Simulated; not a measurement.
input.yaml

```yaml
crystal:
  lattice:
    - [4.3667542775, 0.0, 0.0]
    - [0.0, 4.3667542775, 0.0]
    - [0.0, 0.0, 4.3667542775]
  atoms:
    - { symbol: Mn, position: [0.0, 0.0, 1.0] }
    - { symbol: Mn, position: [0.5, 0.5, 0.5] }
    - { symbol: Mn, position: [0.25, 0.0, 0.5] }
    - { symbol: Mn, position: [0.75, 0.0, 0.5] }
    - { symbol: Mn, position: [0.5, 0.25, 1.0] }
    - { symbol: Mn, position: [0.5, 0.75, 1.0] }
    - { symbol: Mn, position: [1.0, 0.5, 0.25] }
    - { symbol: Mn, position: [1.0, 0.5, 0.75] }
hamiltonian:
  xc: pbesol
  pseudopotentials:
    kind: paw
    paw:
      Mn: "pseudopotentials/Mn.paw"
basis:
  ecutwfc: 420
  fft_grid_basis: typed
kpoints:
  mp_grid: { grid: [8, 8, 8], shift: [0, 0, 0] }
magnetization:
  spin_polarized: false
scf:
  occupations: { method: fermi_dirac, width: 0.1 }
```

Output

```
Warning: the record states the generating functional pbe (its physics header spells it `PBE`), which answers neither for hamiltonian.xc's functional nor for the pbesol family's — results may be inconsistent (PPs are generated against a specific XC)
Engine: dft, aarch64-unknown-linux-gnu
Pseudopotentials: kind: paw
Pseudopotential: Mn, paw, valence charge 15, recommended cutoff 420 eV (normal) 
Functional definition: PBEsol
  exchange = pbesol_x
  correlation = pbesol_c
Crystal: 8 atoms, lattice volume = 83.268 Å³
Basis set: ecut = 420 eV, 1647 PW (Γ)
Bands: 72, of which v1, the nominal top of the filled ones, is band 60 counted from 1 (59 counted from 0)
Symmetry: 48 space group operations
Space group: Pm-3n (ITA 223), of the structure as read, at distance tolerance 4.4e-5 Å
k-points: 35 of 512
Non-local potential: Mn, projectors of the file, l = 0: 3, l = 1: 2, l = 2: 3, l = 3: 1
PAW form: soft (Blöchl's): semilocal exchange-correlation on the pseudo side does not see the compensation charge
PAW frozen core: Mn, regenerated for the run's functional, and the local potential with it (the file was generated under x = pbe(κ = 0.804, μ = 0.2195149727645171), c = pbe(β = 0.06672455060314922))
PAW one-centre angular grid: Mn, 590 points (default); XC on 64 Gauss nodes
Initial density: superposition of atomic densities (neutral atoms: chi_scale 0, normalization atom), corrected by the library's trained network
Initial wavefunctions: pseudopotential atomic-orbital guess
Functional: x = pbesol(κ = 0.804, μ = 0.12345679012345678), c = pbesol(β = 0.046)
SCF iter   1: F=—  HF=-30950.396206 eV  |F-HF|=—  |Δ(HF+E_count)|=         —  Δρ=2.14e-2  dr2=2.64e-1  ethr=1.77e-3  ⟨swp⟩=4.5  Hψ=7771  notcnv=0
SCF iter   2: F=—  HF=-30950.348745 eV  |F-HF|=—  |Δ(HF+E_count)|=   4.75e-2  Δρ=5.00e-3  dr2=2.20e-2  ethr=2.20e-4  ⟨swp⟩=2.1  Hψ=4809  notcnv=0
SCF iter   3: F=—  HF=-30950.345837 eV  |F-HF|=—  |Δ(HF+E_count)|=   2.91e-3  Δρ=2.03e-3  dr2=3.73e-3  ethr=1.83e-5  ⟨swp⟩=1.8  Hψ=2871  notcnv=0
SCF iter   4: F=—  HF=-30950.345349 eV  |F-HF|=—  |Δ(HF+E_count)|=   4.88e-4  Δρ=5.22e-4  dr2=1.22e-4  ethr=3.11e-6  ⟨swp⟩=2.0  Hψ=3772  notcnv=0
SCF iter   5: F=—  HF=-30950.345371 eV  |F-HF|=—  |Δ(HF+E_count)|=   2.21e-5  Δρ=1.30e-4  dr2=1.01e-5  ethr=1.02e-7  ⟨swp⟩=2.0  Hψ=3652  notcnv=0
SCF iter   6: F=—  HF=-30950.345363 eV  |F-HF|=—  |Δ(HF+E_count)|=   7.89e-6  Δρ=5.03e-5  dr2=1.61e-6  ethr=8.43e-9  ⟨swp⟩=2.0  Hψ=4455  notcnv=0
SCF iter   7: F=—  HF=-30950.345363 eV  |F-HF|=—  |Δ(HF+E_count)|=   1.90e-8  Δρ=1.85e-5  dr2=2.77e-7  ethr=1.34e-9  ⟨swp⟩=2.5  Hψ=4277  notcnv=0
SCF iter   8: F=-30950.345363 eV  HF=-30950.345363 eV  |F-HF|=3.64e-9  |Δ(HF+E_count)|=   2.89e-8  Δρ=2.64e-6  dr2=4.45e-9  ethr=8.33e-11  ⟨swp⟩=3.0  Hψ=6767  notcnv=0
SCF 1 converged in 8 iterations: F = -30950.345363 eV  dr2 = 4.45e-9
SCF converged after 8 iterations
Free energy (F): -30950.345363 eV
Harris-Foulkes:  -30950.345363 eV  (|F-HF|=3.64e-9)
Internal energy: -30949.909776 eV  (E = F + TS)
E sigma→0 (E₀):  -30950.127569 eV
Entropy (-TS):   -0.435587 eV (-54.448 meV/atom)
Fermi energy:    21.162253 eV
--- Per-component energies (eV) ---
  E_band       = -1184.391593
  E_kinetic    = 2478.559657
  E_local      = -12296.641621  (includes V_loc(G=0)·N_el)
  E_nonlocal   = 1900.214480
  E_hartree    = 5127.200913
  E_xc         = -925.555677
  E_vxc        = -1190.876537  (∫ρ·V_xc dr)
  E_paw        = -10130.234817  (= ΣΔE_a)
  E_vpaw       = -2330.046504  (= ΣTr[D̂ρ^β])
  E_aug_tail   = -0.000079  (compensation charges beyond the density's cutoff)
  E_ewald      = -17104.809832
  E_core_change = 1.357202  (= ΣΔE_core)
  E_smearing   = -0.435587  (= −TS)
  E_closure    = 0.000000  (closes the sum)
  Σ components = -30950.345363   (vs F -30950.345363, Δ=0.00e0)
```

Command:

```sh
dft run input.yaml --threads 4 --pin off --max-ram 8192MiB --backend cpu --events-out ev --progress --plain --runs-dir out
```

On 4 threads of Arm Neoverse V2 (shared host) this took about 2.6 s of wall time and 9.7 s of CPU time, with 0.51 GiB at the peak.
